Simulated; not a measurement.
The elements of this relaxed trial crystal are hidden behind letters.

```
lattice vectors (Å)
   3.1665    0.0000    0.0000
  -1.5833    2.7423    0.0000
   0.0000    0.0000   23.3628
fractional positions
X 0.6667 0.3333 0.4439
X 0.3333 0.6667 0.5561
X 0.0000 0.0000 0.9255
X 0.0000 0.0000 0.0745
X 0.0000 0.0000 0.2222
X 0.0000 0.0000 0.7778
X 0.6667 0.3333 0.6635
X 0.3333 0.6667 0.3365
Z 0.3333 0.6667 0.1490
Z 0.6667 0.3333 0.1493
Z 0.3333 0.6667 0.9999
Z 0.6667 0.3333 0.0001
Z 0.6667 0.3333 0.8510
Z 0.3333 0.6667 0.8507
```

The calculation used DFT PBE, scalar-relativistic, plane waves, PAW. Plane waves to 420 eV, a 12×12×2 mesh through Γ for the 14-atom cell and 0.10 eV Gaussian smearing; no spin polarisation.

| Item | Value |
| --- | --- |
| Space group | P-3m1 (No. 164) |
| Conventional cell | a = 3.167 Å, c = 23.363 Å |
| Volume per atom | 14.49 Å³ |
| Density | 12.22 g/cm³ |
| Energy over the elements | −0.63 eV/atom |
| Gap on the 12×12×2 mesh of the 14-atom cell | 0 eV (a metal) |

Energies are uncorrected and count from the elements' standard states at the same level.

Question: X is a d-block element of period 6 and Z is a p-block element of period 2. Which elements are they?

Answer: X = Hf, Z = B, so the formula is Hf4B3. Density times volume gives a mean mass of 12.22 × 14.49/1.6605 = 106.6 u per atom, and this set has 106.6 u. Hf on its first site has 12 Hf at 3.10–3.20 Å; Hf on its second site has 12 B at 2.52–2.53 Å and 6 Hf at 3.17 Å; B on its first site is surrounded by 3 B at 1.83 Å and 6 Hf at 2.50–2.52 Å; 4 more sites not described. Other sets within the hints have nearly the same mass, so mass alone doesn't settle it; this one was computed.

These runs have no spin–orbit coupling, which can matter for Hf. A later test with randomly moved atoms came back to the same energy, though modes that don't fit the test's cell weren't probed.

Of two of the runs behind this (PBE cell relaxation; inputs of 14 atoms), the shorter took 58 s of wall time and the longer 3.7 min, on one thread of AMD EPYC 7R43 (Zen 3). Launch command: `dft run input.yaml --threads 1 --pin off --max-ram 2560MiB --backend cpu --events-out ev --progress --plain --runs-dir out`. The hosts were shared, and the program was a development build.
